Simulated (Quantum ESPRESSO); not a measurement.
**TiO: zone-centre phonons under several settings**

```
Ti O
1.0
     2.70834    0.00000    0.00000
     0.00000    2.70834    0.00000
     0.00000    0.00000    2.70834
Ti O
1 1
Direct
  0.00000 0.00000 0.00000
  0.50000 0.50000 0.50000
```

The cell comes from a database or a generator and needn't be the stable form of this composition.

All runs used Quantum ESPRESSO 7.5.

| level | potentials | k mesh (s: shifted) | geometry | spin | cutoff (eV) | occupations | volume (Å³/atom) | pressure (GPa) | lowest optical mode without the field (cm⁻¹) |
| --- | --- | --- | --- | --- | --- | --- | --- | --- | --- |
| PBEsol | SSSP 1.3 efficiency PBE | 10 × 10 × 10 | relaxed cell | no spin polarisation | 748 | methfessel-paxton, width 0.272 eV | 8.86 | 0.1 | 323 |
| LDA | GBRV 1.5 LDA | 10 × 10 × 10s | given cell, atoms relaxed | collinear spin, ferromagnetic start | 612 | gaussian, width 0.272 eV | 9.93 | ? | ? |

Question: What stands in the row left open?

Answer: Pressure -28.1 GPa; lowest optical mode without the field 185 cm⁻¹.

Caveats: the mesh is thin for the phonons of a metal; the potentials were made for another functional, which shifts forces and pressure (some runs); the cell is more than 3 GPa from zero pressure, which shifts response properties (some runs); the pressure on the cell as given is tens of GPa (some runs).

For the row left open. Caveat: the mesh is thin for the phonons of a metal; the cell is more than 3 GPa from zero pressure, which shifts response properties; the pressure on the cell as given is tens of GPa.

Wall time of the runs: PBEsol phonon run, 3.9 min; LDA phonon run, 4.3 min. They ran on one thread of Intel Xeon 6975P-C (Granite Rapids). This isn't a like-for-like benchmark. The hosts were shared, so the times are rough.
